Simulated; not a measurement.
Theory: DFT PBE, scalar-relativistic, plane waves, PAW. Several structures of TeW from a search were relaxed, and the powder pattern of one of them was computed from 10° to 70° in 2θ (λ = 1.5406 Å).

Cu Kα1 powder pattern (kinematic, no thermal factors).
```
2θ (°)  relative intensity
 11.79                 100
 23.70                   2
 25.71                  35
 32.42                   2
 34.60                  40
 35.88                  11
 40.55                  65
 42.91                   8
 46.50                  22
 48.14                  13
 48.49                  10
 49.12                  10
 52.84                   1
 53.89                   9
 59.54                   1
 60.09                  10
 61.77                   1
 65.12                   5
 66.73                   2
 67.87                   7
 69.17                   5
 69.45                  13
```

Task: Which structure gives it?
A.

```cif
data_structure
_symmetry_space_group_name_H-M 'P4/nmm:1'
_symmetry_Int_Tables_number 129
_cell_length_a 3.9026
_cell_length_b 3.9026
_cell_length_c 7.5034
_cell_angle_alpha 90.000
_cell_angle_beta 90.000
_cell_angle_gamma 90.000
_cell_volume 114.28
loop_
_atom_site_label
_atom_site_type_symbol
_atom_site_symmetry_multiplicity
_atom_site_Wyckoff_symbol
_atom_site_fract_x
_atom_site_fract_y
_atom_site_fract_z
_atom_site_occupancy
Te1 Te 2 c 0.50000 0.00000 0.73830 1
W1 W 2 a 0.50000 0.50000 0.00000 1
```

B.

```cif
data_structure
_symmetry_space_group_name_H-M 'P6_3/m'
_symmetry_Int_Tables_number 176
_cell_length_a 9.5573
_cell_length_b 9.5573
_cell_length_c 4.5624
_cell_angle_alpha 90.000
_cell_angle_beta 90.000
_cell_angle_gamma 120.000
_cell_volume 360.90
loop_
_atom_site_label
_atom_site_type_symbol
_atom_site_symmetry_multiplicity
_atom_site_Wyckoff_symbol
_atom_site_fract_x
_atom_site_fract_y
_atom_site_fract_z
_atom_site_occupancy
Te1 Te 6 h 0.72786 0.61164 0.25000 1
W1 W 6 h 0.05438 0.87173 0.25000 1
```

C.

```cif
data_structure
_symmetry_space_group_name_H-M 'R-3m:H'
_symmetry_Int_Tables_number 166
_cell_length_a 3.3367
_cell_length_b 3.3367
_cell_length_c 30.7186
_cell_angle_alpha 90.000
_cell_angle_beta 90.000
_cell_angle_gamma 120.000
_cell_volume 296.19
loop_
_atom_site_label
_atom_site_type_symbol
_atom_site_symmetry_multiplicity
_atom_site_Wyckoff_symbol
_atom_site_fract_x
_atom_site_fract_y
_atom_site_fract_z
_atom_site_occupancy
Te1 Te 6 c 0.66667 0.33333 0.93056 1
W1 W 6 c 0.33333 0.66667 0.80393 1
```

Result: A. Its strongest line, at 2θ = 11.79°, has d = λ/(2 sin θ) = 7.503 Å and is the (0 0 1) reflection of the conventional P4/nmm cell with a = 3.903 Å, c = 7.503 Å. The others have their strongest lines at 10.7° (P6_3/m); 33.1° (R-3m). In energy it lies 312 meV/atom above the lowest of those shown.

These are computed cells and needn't be stable.

Time and hardware: 3 of the runs behind this (PBE cell relaxation; inputs of 4 to 12 atoms) needed 81 s to 6.2 min of wall time each, on one thread of Intel Xeon 6975P-C (Granite Rapids). Launch command: `dft run input.yaml --threads 1 --pin off --max-ram 2560MiB --backend cpu --events-out ev --progress --plain --runs-dir out`. The hosts were shared, and the program was a development build.
